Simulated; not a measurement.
# ZnCu2GeS4: lattice vibrations and screening, part 3 of 4

This session takes ZnCu2GeS4 and sets out to relax the cell, relax to small forces and stress and compute the phonons at Γ and, if it has a gap, its response to an electric field.

DFT PBE, scalar-relativistic, plane waves, PAW.

### Step 4. Full relaxation

The input, input.yaml:

```yaml
crystal:
  lattice:
    - [-2.6782997185, 2.6782997185, 5.3324846723]
    - [2.6782997185, -2.6782997185, 5.3324846723]
    - [2.6782997185, 2.6782997185, -5.3324846723]
  atoms:
    - { symbol: Zn, position: [0.75, 0.25, 0.5] }
    - { symbol: Cu, position: [0.5, 0.5, 0.0] }
    - { symbol: Cu, position: [0.25, 0.75, 0.5] }
    - { symbol: Ge, position: [0.0, 0.0, 0.0] }
    - { symbol: S, position: [0.1284662679, 0.1199773481, 0.4948969025] }
    - { symbol: S, position: [0.6250804456, 0.6335693654, 0.5051030975] }
    - { symbol: S, position: [0.8800226519, 0.3749195544, 1.0084889198] }
    - { symbol: S, position: [0.3664306346, 0.8715337321, -0.0084889198] }
basis:
  ecutwfc: 420
kpoints:
  mp_grid: { grid: [10, 10, 10] }
hamiltonian:
  xc: pbe
scf:
  occupations: { method: gaussian, width: 0.02 }
output:
  forces: true
  stress: true
  eigenvalues: true
relax:
  adjacent_minimum: "off"
  f_tol: 0.005
  max_steps: 80
  cell: { stress_tol: 0.05 }
```

Launch:

```console
$ dft run input.yaml --threads 4 --pin off --max-ram 10240MiB --backend cpu --events-out ev --progress --plain --runs-dir out
```

What it wrote:

```text
Warning: RAYON_NUM_THREADS=4 ignored (pool sized by the plan → 4); use --threads N
Engine: dft, x86_64-unknown-linux-gnu
Pseudopotentials: kind: paw
Pseudopotential: Zn, paw, valence charge 12, recommended cutoff 420 eV (normal), Zn.paw
Pseudopotential: Cu, paw, valence charge 19, recommended cutoff 420 eV (normal), Cu.paw
Pseudopotential: Ge, paw, valence charge 14, recommended cutoff 420 eV (normal), Ge.paw
Pseudopotential: S, paw, valence charge 6, recommended cutoff 420 eV (normal), S.paw
Functional definition: PBE
  parameter kappa = 0.804
  parameter beta = 0.06672455060314922
  exchange = pbe_x(kappa = kappa, mu = beta*pi^2/3)
  correlation = pbe_c(beta = beta)
Crystal: 8 atoms, lattice volume = 153.006 Å³
Basis set: ecut = 420 eV, 2961 PW (Γ), exchange–correlation on 90×90×90 points (8 copies of the dense FFT grid, shifted against one another)
Bands: 53, of which v1, the nominal top of the filled ones, is band 44 counted from 1 (43 counted from 0)
Symmetry: 4 space group operations
Space group: I-4 (ITA 82), of the structure as read, at distance tolerance 5.3e-5 Å
k-points: 144 of 1000 (time reversal used)
Non-local potential: Zn, projectors of the file, l = 0: 2, l = 1: 2, l = 2: 3, l = 3: 1
Non-local potential: Cu, projectors of the file, l = 0: 3, l = 1: 2, l = 2: 3, l = 3: 1
Non-local potential: Ge, projectors of the file, l = 0: 2, l = 1: 2, l = 2: 3, l = 3: 1
Non-local potential: S, projectors of the file, l = 0: 2, l = 1: 2, l = 2: 2
PAW form: soft (Blöchl's): semilocal exchange-correlation on the pseudo side does not see the compensation charge
PAW one-centre angular grid: Zn, 590 points (default); XC on 64 Gauss nodes
PAW one-centre angular grid: Cu, 590 points (default); XC on 64 Gauss nodes
PAW one-centre angular grid: Ge, 590 points (default); XC on 64 Gauss nodes
PAW one-centre angular grid: S, 110 points (default); XC on 64 Gauss nodes
Initial density: superposition of atomic densities (neutral atoms: chi_scale 0, normalization atom), corrected by the library's trained network
Initial wavefunctions: pseudopotential atomic-orbital guess
Functional: x = pbe(κ = 0.804, μ = 0.2195149727645171), c = pbe(β = 0.06672455060314922)
SCF iter   1: F=—  HF=-24476.288064 eV  |F-HF|=—  |Δ(HF+E_count)|=         —  Δρ=8.53e-4  dr2=7.15e-4  ethr=1.77e-3  ⟨swp⟩=6.3  Hψ=29018  notcnv=0  defer=3
preconditioner: auto → Resta (q_TF=auto, 2.488 Å⁻¹)  ε∞=5.6  [insulator: Δε(μ)=0.474 eV  Ē_g=11.930 eV  σ=0.020 eV  W_gap=1.00  n_scr=36 (ndim 8)  ℏωp=25.5 eV  f_vac=0.039  D(μ)=0.00/eV (n_scr^D=0)  ε∞_Penn≈5.6]
SCF iter   2: F=—  HF=-24476.289144 eV  |F-HF|=—  |Δ(HF+E_count)|=   1.08e-3  Δρ=6.45e-4  dr2=3.41e-4  ethr=8.12e-7  ⟨swp⟩=3.0  Hψ=17249  notcnv=0  defer=498
SCF iter   3: F=—  HF=-24476.289264 eV  |F-HF|=—  |Δ(HF+E_count)|=   1.20e-4  Δρ=5.20e-4  dr2=2.87e-4  ethr=3.87e-7  ⟨swp⟩=2.0  Hψ=13302  notcnv=0  defer=498
SCF iter   4: F=—  HF=-24476.289375 eV  |F-HF|=—  |Δ(HF+E_count)|=   1.11e-4  Δρ=1.29e-4  dr2=1.86e-5  ethr=3.26e-7  ⟨swp⟩=2.0  Hψ=9312  notcnv=0  defer=498
SCF iter   5: F=—  HF=-24476.289414 eV  |F-HF|=—  |Δ(HF+E_count)|=   3.90e-5  Δρ=6.92e-5  dr2=6.43e-6  ethr=2.11e-8  ⟨swp⟩=2.0  Hψ=10847  notcnv=0  defer=498
SCF iter   6: F=—  HF=-24476.289415 eV  |F-HF|=—  |Δ(HF+E_count)|=   1.77e-6  Δρ=5.83e-5  dr2=4.02e-6  ethr=7.31e-9  ⟨swp⟩=2.0  Hψ=10767  notcnv=0  defer=498
SCF iter   7: F=—  HF=-24476.289416 eV  |F-HF|=—  |Δ(HF+E_count)|=   3.81e-7  Δρ=2.23e-5  dr2=7.16e-7  ethr=4.57e-9  ⟨swp⟩=2.3  Hψ=12812  notcnv=0  defer=498
SCF iter   8: F=—  HF=-24476.289416 eV  |F-HF|=—  |Δ(HF+E_count)|=   1.35e-7  Δρ=8.69e-6  dr2=1.17e-7  ethr=8.13e-10  ⟨swp⟩=2.0  Hψ=10847  notcnv=0  defer=498
SCF iter   9: F=-24476.289416 eV  HF=-24476.289416 eV  |F-HF|=1.00e-8  |Δ(HF+E_count)|=   1.19e-7  Δρ=5.50e-6  dr2=3.44e-8  ethr=1.14e-10  ⟨swp⟩=9.1  Hψ=30225  notcnv=0
SCF 1 converged in 9 iterations: F = -24476.289416 eV  dr2 = 3.44e-8
relax step   1: F+E_penalty+E_count = -24476.28941597 eV  Δ(F+E_penalty+E_count) = +0.000e0 eV  max|allowed force component| = 1.786e-2 eV/Å  Δτ_max = 0.0000 Å  P = -0.009 GPa  Ω = 153.006 Å³  (9 SCF iters, dr2 threshold 1.00e-7 eV, accepted)
Crystal: 8 atoms, lattice volume = 152.996 Å³
Basis set: ecut = 420 eV, 2969 PW (Γ), exchange–correlation on 90×90×90 points (8 copies of the dense FFT grid, shifted against one another)
Initial density: handed on by an earlier stage of this run
Initial wavefunctions: those handed on with the density
iter 1 solved again at ethr=1.81e-8 eV; its pass at ethr=3.10e-3 eV (dr2=1.59e-5 eV) is discarded
SCF iter   1: F=—  HF=-24476.289546 eV  |F-HF|=—  |Δ(HF+E_count)|=         —  Δρ=1.27e-4  dr2=1.60e-5  ethr=1.81e-8  ⟨swp⟩=3.0  Hψ=31435  notcnv=0
preconditioner: auto → Resta (q_TF=auto, 2.488 Å⁻¹)  ε∞=5.6  [insulator: Δε(μ)=0.474 eV  Ē_g=11.932 eV  σ=0.020 eV  W_gap=1.00  n_scr=36 (ndim 8)  ℏωp=25.5 eV  f_vac=0.039  D(μ)=0.00/eV (n_scr^D=0)  ε∞_Penn≈5.6]
SCF iter   2: F=—  HF=-24476.289528 eV  |F-HF|=—  |Δ(HF+E_count)|=   1.72e-5  Δρ=1.04e-4  dr2=1.08e-5  ethr=1.81e-8  ⟨swp⟩=2.0  Hψ=13560  notcnv=0
SCF iter   3: F=—  HF=-24476.289526 eV  |F-HF|=—  |Δ(HF+E_count)|=   2.06e-6  Δρ=5.19e-5  dr2=2.82e-6  ethr=1.22e-8  ⟨swp⟩=2.0  Hψ=9867  notcnv=0
SCF iter   4: F=—  HF=-24476.289526 eV  |F-HF|=—  |Δ(HF+E_count)|=   1.16e-7  Δρ=1.24e-5  dr2=2.17e-7  ethr=3.21e-9  ⟨swp⟩=2.0  Hψ=8796  notcnv=0
SCF iter   5: F=—  HF=-24476.289526 eV  |F-HF|=—  |Δ(HF+E_count)|=   5.32e-8  Δρ=1.03e-5  dr2=1.15e-7  ethr=2.47e-10  ⟨swp⟩=2.0  Hψ=11495  notcnv=0
SCF iter   6: F=—  HF=-24476.289526 eV  |F-HF|=—  |Δ(HF+E_count)|=   4.39e-9  Δρ=5.43e-6  dr2=3.07e-8  ethr=1.31e-10  ⟨swp⟩=2.0  Hψ=11376  notcnv=0
SCF iter   7: F=-24476.289526 eV  HF=-24476.289526 eV  |F-HF|=2.10e-9  |Δ(HF+E_count)|=   4.13e-9  Δρ=1.26e-6  dr2=1.64e-9  ethr=2.27e-11  ⟨swp⟩=4.2  Hψ=23922  notcnv=0
SCF 2 converged in 7 iterations: F = -24476.289526 eV  dr2 = 1.64e-9
relax step   2: F+E_penalty+E_count = -24476.28952622 eV  Δ(F+E_penalty+E_count) = -1.103e-4 eV  max|allowed force component| = 7.840e-3 eV/Å  Δτ_max = 0.0009 Å  P = -0.008 GPa  Ω = 152.996 Å³  energy of the carried Pulay correction = +3.079e-6 eV  (7 SCF iters, dr2 threshold 1.99e-8 eV, accepted)
Crystal: 8 atoms, lattice volume = 152.972 Å³
iter 1 solved again at ethr=1.50e-8 eV; its pass at ethr=3.10e-3 eV (dr2=1.32e-5 eV) is discarded
SCF iter   1: F=—  HF=-24476.289519 eV  |F-HF|=—  |Δ(HF+E_count)|=         —  Δρ=1.22e-4  dr2=1.44e-5  ethr=1.50e-8  ⟨swp⟩=2.0  Hψ=29062  notcnv=0
preconditioner: auto → Resta (q_TF=auto, 2.488 Å⁻¹)  ε∞=5.6  [insulator: Δε(μ)=0.471 eV  Ē_g=11.933 eV  σ=0.020 eV  W_gap=1.00  n_scr=36 (ndim 8)  ℏωp=25.5 eV  f_vac=0.039  D(μ)=0.00/eV (n_scr^D=0)  ε∞_Penn≈5.6]
SCF iter   2: F=—  HF=-24476.289499 eV  |F-HF|=—  |Δ(HF+E_count)|=   2.03e-5  Δρ=1.09e-4  dr2=1.18e-5  ethr=1.50e-8  ⟨swp⟩=2.0  Hψ=13968  notcnv=0
SCF iter   3: F=—  HF=-24476.289500 eV  |F-HF|=—  |Δ(HF+E_count)|=   8.23e-7  Δρ=4.08e-5  dr2=1.61e-6  ethr=1.34e-8  ⟨swp⟩=2.0  Hψ=13968  notcnv=0
SCF iter   4: F=—  HF=-24476.289553 eV  |F-HF|=—  |Δ(HF+E_count)|=   5.29e-5  Δρ=1.43e-5  dr2=2.22e-7  ethr=1.83e-9  ⟨swp⟩=2.0  Hψ=9323  notcnv=0
SCF iter   5: F=—  HF=-24476.289553 eV  |F-HF|=—  |Δ(HF+E_count)|=   1.48e-8  Δρ=8.61e-6  dr2=8.40e-8  ethr=2.52e-10  ⟨swp⟩=2.0  Hψ=13682  notcnv=0
SCF iter   6: F=—  HF=-24476.289553 eV  |F-HF|=—  |Δ(HF+E_count)|=  9.82e-10  Δρ=3.48e-6  dr2=1.44e-8  ethr=9.54e-11  ⟨swp⟩=2.0  Hψ=11112  notcnv=0
SCF iter   7: F=-24476.289553 eV  HF=-24476.289553 eV  |F-HF|=6.00e-10  |Δ(HF+E_count)|=   1.22e-9  Δρ=8.65e-7  dr2=1.11e-9  ethr=4.36e-12  ⟨swp⟩=4.0  Hψ=25435  notcnv=0
SCF 3 converged in 7 iterations: F = -24476.289553 eV  dr2 = 1.11e-9
relax step   3: F+E_penalty+E_count = -24476.28955267 eV  Δ(F+E_penalty+E_count) = -2.645e-5 eV  max|allowed force component| = 4.344e-4 eV/Å  Δτ_max = 0.0008 Å  P = -0.001 GPa  Ω = 152.972 Å³  energy of the carried Pulay correction = +9.991e-6 eV  (7 SCF iters, dr2 threshold 3.84e-9 eV, accepted)
Initial wavefunctions: pseudopotential atomic-orbital guess (no wavefunctions were taken with the density)
iter 1 solved again at ethr=1.41e-7 eV; its pass at ethr=3.10e-3 eV (dr2=1.24e-4 eV) is discarded
SCF iter   1: F=—  HF=-24476.289174 eV  |F-HF|=—  |Δ(HF+E_count)|=         —  Δρ=9.64e-5  dr2=2.97e-7  ethr=1.41e-7  ⟨swp⟩=3.0  Hψ=50194  notcnv=0
preconditioner: auto → Resta (q_TF=auto, 2.488 Å⁻¹)  ε∞=5.6  [insulator: Δε(μ)=0.472 eV  Ē_g=11.933 eV  σ=0.020 eV  W_gap=1.00  n_scr=36 (ndim 8)  ℏωp=25.5 eV  f_vac=0.039  D(μ)=0.00/eV (n_scr^D=0)  ε∞_Penn≈5.6]
SCF iter   2: F=—  HF=-24476.289460 eV  |F-HF|=—  |Δ(HF+E_count)|=   2.87e-4  Δρ=4.89e-5  dr2=8.73e-8  ethr=3.38e-10  ⟨swp⟩=2.0  Hψ=12093  notcnv=0
SCF iter   3: F=—  HF=-24476.289535 eV  |F-HF|=—  |Δ(HF+E_count)|=   7.46e-5  Δρ=1.59e-5  dr2=2.31e-7  ethr=9.92e-11  ⟨swp⟩=2.1  Hψ=13929  notcnv=0  recentre
SCF iter   4: F=—  HF=-24476.289535 eV  |F-HF|=—  |Δ(HF+E_count)|=   5.36e-7  Δρ=5.61e-7  dr2=3.45e-10  ethr=9.92e-11  ⟨swp⟩=2.0  Hψ=13824  notcnv=0
SCF iter   5: F=-24476.289535 eV  HF=-24476.289535 eV  |F-HF|=4.00e-11  |Δ(HF+E_count)|=  5.46e-11  Δρ=2.01e-7  dr2=6.63e-11  ethr=1.00e-12  ⟨swp⟩=5.1  Hψ=26304  notcnv=0
SCF 4 converged in 5 iterations: F = -24476.289535 eV  dr2 = 6.63e-11
relax step   4: F+E_penalty+E_count = -24476.28953546 eV  Δ(F+E_penalty+E_count) = +1.720e-5 eV  max|allowed force component| = 4.414e-4 eV/Å  Δτ_max = 0.0000 Å  P = -0.001 GPa  Ω = 152.972 Å³  stress off target by 1.20e-3 GPa  SCF on the basis re-selected at this cell (its energy is not comparable with the rows above)  (5 SCF iters)
basis re-selected at this cell: Δ(F+E_penalty+E_count) = +1.720e-5 eV, ΔP = +0.000 GPa vs the last step (what re-selecting the basis moved, of the pressure what is left beyond the Pulay correction that the steps carried, after the strain that the cell walked since its last selection, with what the two solves' SCF thresholds leave and, on support functions, any second-order correction that the steps lacked; it is no measure of the basis error at this ecutwfc). This SCF's stress stands 1.20e-3 GPa from its target on what of the cell is left free (relax.cell.stress_tol is 5.00e-2 GPa) and its largest allowed force component is 4.41e-4 eV/Å (relax.f_tol is 5.00e-3 eV/Å): within both
SCF converged after 5 iterations
Free energy (F): -24476.289535 eV
Harris-Foulkes:  -24476.289535 eV  (|F-HF|=4.00e-11)
Internal energy: -24476.289535 eV  (E = F + TS)
E sigma→0 (E₀):  -24476.289535 eV
Fermi energy:    8.079825 eV
--- Per-component energies (eV) ---
  E_band       = -1158.741159
  E_kinetic    = 1269.003367
  E_local      = -16324.978459  (includes V_loc(G=0)·N_el)
  E_nonlocal   = 1941.540783
  E_hartree    = 7153.353712
  E_xc         = -777.488225
  E_vxc        = -693.846500  (∫ρ·V_xc dr)
  E_paw        = -9588.017566  (= ΣΔE_a)
  E_vpaw       = -1657.168829  (= ΣTr[D̂ρ^β])
  E_aug_tail   = 0.000433  (compensation charges beyond the density's cutoff)
  E_ewald      = -8149.703580
  E_smearing   = -0.000000  (= −TS)
  E_closure    = -0.000000  (closes the sum)
  Σ components = -24476.289535   (vs F -24476.289535, Δ=0.00e0)
--- Forces (eV/Å), atoms counted from 1 ---
  atom   1  Zn    -0.00000000    -0.00000000     0.00000000
  atom   2  Cu    -0.00000000    -0.00000000     0.00000000
  atom   3  Cu    -0.00000000     0.00000000     0.00000000
  atom   4  Ge    -0.00000000     0.00000000     0.00000000
  atom   5  S      0.00002905     0.00044136     0.00010340
  atom   6  S     -0.00002905    -0.00044136     0.00010340
  atom   7  S      0.00044136    -0.00002905    -0.00010340
  atom   8  S     -0.00044136     0.00002905    -0.00010340
  max |Σ_I F_I| component: 4.38e-17 eV/Å
--- Stress (GPa, compression-positive) ---
       -0.001196      -0.000000      -0.000000
        0.000000      -0.001196      -0.000000
       -0.000000      -0.000000       0.000498
  P = ⅓ Tr σ = -0.0006 GPa (-0.006 kbar)
--- Band table (eV; the first three rows and the last of 144) ---
  k-point 0: bands = ["-103.8542", "-103.8312", "-61.2907", "-61.2624", "-61.2624", "-61.2250", "-61.1965", "-61.1965", "-17.7422", "-17.7406", "-17.7406", "-17.7052", "-17.7034", "-7.0114", "-5.2513", "-5.2504", "-5.2504", "-1.0984", "0.7131", "0.7954", "0.7954", "0.7978", "0.8664", "2.2274", "2.7411", "2.8373", "3.0125", "3.0125", "3.2813", "4.1584", "4.1584", "4.5551", "4.6179", "4.6179", "5.7375", "5.7694", "5.9679", "6.2083", "6.2603", "6.2603", "6.4133", "7.7556", "7.7556", "7.8438", "8.3158", "9.8643", "10.6670", "11.6214", "11.6214", "12.5172", "12.5734", "12.9935", "12.9935"]
  k-point 1: bands = ["-103.8542", "-103.8312", "-61.2907", "-61.2624", "-61.2624", "-61.2250", "-61.1965", "-61.1965", "-17.7422", "-17.7406", "-17.7406", "-17.7052", "-17.7033", "-6.9598", "-5.3066", "-5.2818", "-5.2505", "-1.0504", "0.7181", "0.7790", "0.7883", "0.8116", "0.8715", "2.1507", "2.5864", "2.7474", "3.0380", "3.1715", "3.4872", "4.0849", "4.1662", "4.4948", "4.6201", "4.6478", "5.7618", "5.8020", "5.9964", "6.1084", "6.2125", "6.3555", "6.4837", "7.2899", "7.7254", "7.7335", "8.7537", "10.1184", "10.8639", "11.5628", "11.6018", "12.3731", "12.7541", "12.9748", "13.2812"]
  k-point 2: bands = ["-103.8542", "-103.8312", "-61.2908", "-61.2625", "-61.2624", "-61.2250", "-61.1965", "-61.1965", "-17.7423", "-17.7406", "-17.7406", "-17.7051", "-17.7033", "-6.8150", "-5.4398", "-5.3611", "-5.2611", "-0.9555", "0.7226", "0.7621", "0.7828", "0.8317", "0.8799", "1.8864", "2.3926", "2.7620", "2.9852", "3.4578", "3.7735", "4.0176", "4.1391", "4.3431", "4.6683", "4.7423", "5.8188", "5.8867", "6.0121", "6.1099", "6.1703", "6.4646", "6.6104", "6.8542", "7.4334", "7.6644", "9.0916", "10.6423", "11.1601", "11.4749", "11.6688", "12.5086", "12.8579", "13.1179", "13.4656"]
  k-point 143: bands = ["-103.8542", "-103.8311", "-61.2908", "-61.2624", "-61.2624", "-61.2250", "-61.1965", "-61.1965", "-17.7422", "-17.7405", "-17.7405", "-17.7052", "-17.7033", "-6.6112", "-5.8941", "-5.2639", "-5.2639", "-0.9202", "0.6988", "0.7461", "0.7461", "0.8407", "1.0272", "1.8563", "3.0649", "3.2681", "3.3235", "3.3235", "3.3732", "4.1907", "4.1907", "4.5155", "4.6616", "4.6616", "5.5107", "5.8887", "5.9491", "6.0528", "6.6034", "6.6792", "6.6792", "6.8723", "6.9877", "6.9877", "9.2767", "10.0237", "10.0237", "10.2924", "10.9865", "11.5623", "12.0088", "12.3405", "14.2859"]
--- Relaxed structure (3 steps of the walk, 3 accepted, 1 SCFs on fresh bases) ---
  F+E_penalty+E_count = -24476.28953546 eV   max|allowed force component| = 4.414e-4 eV/Å   (the final SCF, on the basis selected at the relaxed cell)
  cell:  # Å, volume = 152.9725 Å³
    - [-2.6799784971146483, 2.6799784971146483, 5.324645921241357]
    - [2.6799784971146483, -2.6799784971146483, 5.324645921241357]
    - [2.6799784971146483, 2.6799784971146483, -5.324645921241357]
  atoms:
    - { symbol: Zn, position: [0.75, 0.25, 0.5] }
    - { symbol: Cu, position: [0.5, 0.5, -2.8463194289390668e-21] }
    - { symbol: Cu, position: [0.25, 0.75, 0.5] }
    - { symbol: Ge, position: [-3.1625771432667585e-22, -2.5300617146125796e-21, -2.8463194289392556e-21] }
    - { symbol: S, position: [0.1287375956619376, 0.11989584041743788, 0.4951468839022012] }
    - { symbol: S, position: [0.6247489565152367, 0.6335907117597364, 0.5048531160977989] }
    - { symbol: S, position: [0.8801041595825622, 0.37525104348476335, 1.0088417552444997] }
    - { symbol: S, position: [0.3664092882402636, 0.8712624043380622, -0.008841755244499844] }
```

Run time: 3.4 min. Hardware: 4 threads of AMD EPYC (Zen 3), shared host; peak memory 1.2 GiB.

Relaxation path:

```csv
step,energy from step 1 (eV/cell),largest force component (eV/Å),pressure (GPa),volume (Å³)
1,0.0000,0.0179,-0.01,153.01
2,-0.0001,0.0078,-0.01,153.00
3,-0.0001,0.0004,0.00,152.97
4,-0.0001,0.0004,0.00,152.97
```

Step 1 is the start. Step 4 repeats the geometry before it on a plane-wave basis chosen anew for that cell, so its energy need not be comparable with the rows above.

Lengths and angles in the start's conventional setting:

|  | before | after | change |
| --- | --- | --- | --- |
| a (Å) | 5.357 | 5.360 | +0.1 % |
| b (Å) | 5.357 | 5.360 | +0.1 % |
| c (Å) | 10.665 | 10.649 | -0.1 % |
| volume (Å³/atom) | 19.13 | 19.12 | 0.0 % |
| shortest distance (Å) | 2.290 | 2.290 | 0.0 % |
| space group (0.01 Å) | I-4 | I-4 | same |

The run keeps the 4 symmetry operations of the start, so it could not have lowered the symmetry.

(Continued in part 4 of 4.)
